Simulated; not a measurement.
An input:

```yaml
crystal:
  lattice:
    - [-1.4550685286, 1.4550685286, 1.4550685286]
    - [1.4550685286, -1.4550685286, 1.4550685286]
    - [1.4550685286, 1.4550685286, -1.4550685286]
  atoms:
    - { symbol: Cu, position: [0.0, 0.0, 0.0] }
hamiltonian:
  xc: revpbe
  pseudopotentials:
    kind: paw
    paw:
      Cu: "pseudopotentials/Cu.paw"
basis:
  ecutwfc: 420
  fft_grid_basis: typed
kpoints:
  mp_grid: { grid: [25, 25, 25], shift: [0, 0, 0] }
magnetization:
  spin_polarized: false
scf:
  occupations: { method: fermi_dirac, width: 0.1 }
output:
  write_density: true
  write_potential: true
  elf: true
  volumetric_format: npy
```

Terminal output

```
Engine: dft, x86_64-unknown-linux-gnu
Pseudopotentials: kind: paw
Pseudopotential: Cu, paw, valence charge 19, recommended cutoff 420 eV (normal) 
Functional definition: revPBE
  parameter kappa = 1.245
  parameter beta = 0.06672455060314922
  exchange = pbe_x(kappa = kappa, mu = beta*pi^2/3)
  correlation = pbe_c(beta = beta)
Crystal: 1 atoms, lattice volume = 12.323 Å³
Basis set: ecut = 420 eV, 225 PW (Γ)
Bands: 14, of which v1, the nominal top of the filled ones, is band 10 counted from 1 (9 counted from 0)
Symmetry: 48 space group operations
Space group: Im-3m (ITA 229), of the structure as read, at distance tolerance 2.3e-5 Å
k-points: 455 of 15625
Non-local potential: Cu, projectors of the file, l = 0: 3, l = 1: 2, l = 2: 3, l = 3: 1
PAW form: soft (Blöchl's): semilocal exchange-correlation on the pseudo side does not see the compensation charge
PAW frozen core: Cu, regenerated for the run's functional, and the local potential with it (the file was generated under x = pbe(κ = 0.804, μ = 0.2195149727645171), c = pbe(β = 0.06672455060314922))
PAW one-centre angular grid: Cu, 590 points (default); XC on 64 Gauss nodes
Initial density: superposition of atomic densities (neutral atoms: chi_scale 0, normalization atom), corrected by the library's trained network
Initial wavefunctions: pseudopotential atomic-orbital guess
Functional: x = revpbe(κ = 1.245, μ = 0.2195149727645171), c = pbe(β = 0.06672455060314922)
SCF iter   1: F=—  HF=-6628.845134 eV  |F-HF|=—  |Δ(HF+E_count)|=         —  Δρ=6.56e-3  dr2=2.64e-3  ethr=1.77e-3  ⟨swp⟩=5.4  Hψ=31767  notcnv=0
SCF iter   2: F=—  HF=-6628.844661 eV  |F-HF|=—  |Δ(HF+E_count)|=   4.73e-4  Δρ=4.47e-4  dr2=9.18e-6  ethr=1.39e-5  ⟨swp⟩=2.0  Hψ=12216  notcnv=0
SCF iter   3: F=—  HF=-6628.844671 eV  |F-HF|=—  |Δ(HF+E_count)|=   9.89e-6  Δρ=3.77e-4  dr2=5.36e-6  ethr=4.83e-8  ⟨swp⟩=2.0  Hψ=10618  notcnv=0
SCF iter   4: F=—  HF=-6628.844678 eV  |F-HF|=—  |Δ(HF+E_count)|=   7.32e-6  Δρ=4.56e-5  dr2=6.98e-8  ethr=2.82e-8  ⟨swp⟩=2.1  Hψ=7705  notcnv=0
iter 5 did not close the SCF: its close was put off for the readings that it lacked (scf_convergence_deferred on its scf_iter line)
SCF iter   5: F=-6628.844678 eV  HF=-6628.844678 eV  |F-HF|=4.51e-10  |Δ(HF+E_count)|=   1.51e-7  Δρ=2.79e-6  dr2=2.68e-10  ethr=3.67e-10  ⟨swp⟩=2.3  Hψ=9684  notcnv=0
SCF iter   6: F=-6628.844678 eV  HF=-6628.844678 eV  |F-HF|=1.82e-12  |Δ(HF+E_count)|=  5.93e-10  Δρ=1.69e-7  dr2=1.11e-12  ethr=1.41e-12  ⟨swp⟩=1.4  Hψ=19300  notcnv=0
SCF 1 converged in 6 iterations: F = -6628.844678 eV  dr2 = 1.11e-12
SCF converged after 6 iterations
Free energy (F): -6628.844678 eV
Harris-Foulkes:  -6628.844678 eV  (|F-HF|=1.82e-12)
Internal energy: -6628.834517 eV  (E = F + TS)
E sigma→0 (E₀):  -6628.839597 eV
Entropy (-TS):   -0.010162 eV (-10.162 meV/atom)
Fermi energy:    15.980561 eV
--- Per-component energies (eV) ---
  E_band       = -372.567769
  E_kinetic    = 299.289379
  E_local      = -4128.603492  (includes V_loc(G=0)·N_el)
  E_nonlocal   = 390.312625
  E_hartree    = 1817.133682
  E_xc         = -89.221570
  E_vxc        = -114.989160  (∫ρ·V_xc dr)
  E_paw        = -1667.400246  (= ΣΔE_a)
  E_vpaw       = -452.844750  (= ΣTr[D̂ρ^β])
  E_aug_tail   = 0.000257  (compensation charges beyond the density's cutoff)
  E_ewald      = -3250.315197
  E_core_change = -0.029953  (= ΣΔE_core)
  E_smearing   = -0.010162  (= −TS)
  E_closure    = 0.000000  (closes the sum)
  Σ components = -6628.844678   (vs F -6628.844678, Δ=0.00e0)
--- Band table (eV; the first three rows and the last of 455) ---
  k-point 0: bands = ["-96.5951", "-53.8598", "-53.8598", "-53.8598", "6.9070", "13.0372", "13.0372", "13.0372", "13.9947", "13.9947", "40.6119", "40.6119", "40.6119", "43.2672"]
  k-point 1: bands = ["-96.5950", "-53.8613", "-53.8604", "-53.8598", "6.9670", "13.0262", "13.0369", "13.0597", "13.9838", "13.9956", "39.8223", "40.4274", "40.4319", "42.4377"]
  k-point 2: bands = ["-96.5944", "-53.8657", "-53.8620", "-53.8598", "7.1460", "12.9942", "13.0348", "13.1262", "13.9540", "13.9982", "38.0178", "39.7861", "39.9853", "41.1624"]
  k-point 454: bands = ["-96.5732", "-53.9316", "-53.9314", "-53.9314", "11.6054", "11.6074", "14.5089", "14.5089", "14.5195", "23.6721", "24.0156", "24.0156", "29.2459", "29.4506"]
```

The run behind this took 2.2 s of wall time on 2 threads (processor not recorded). The program was a development build.
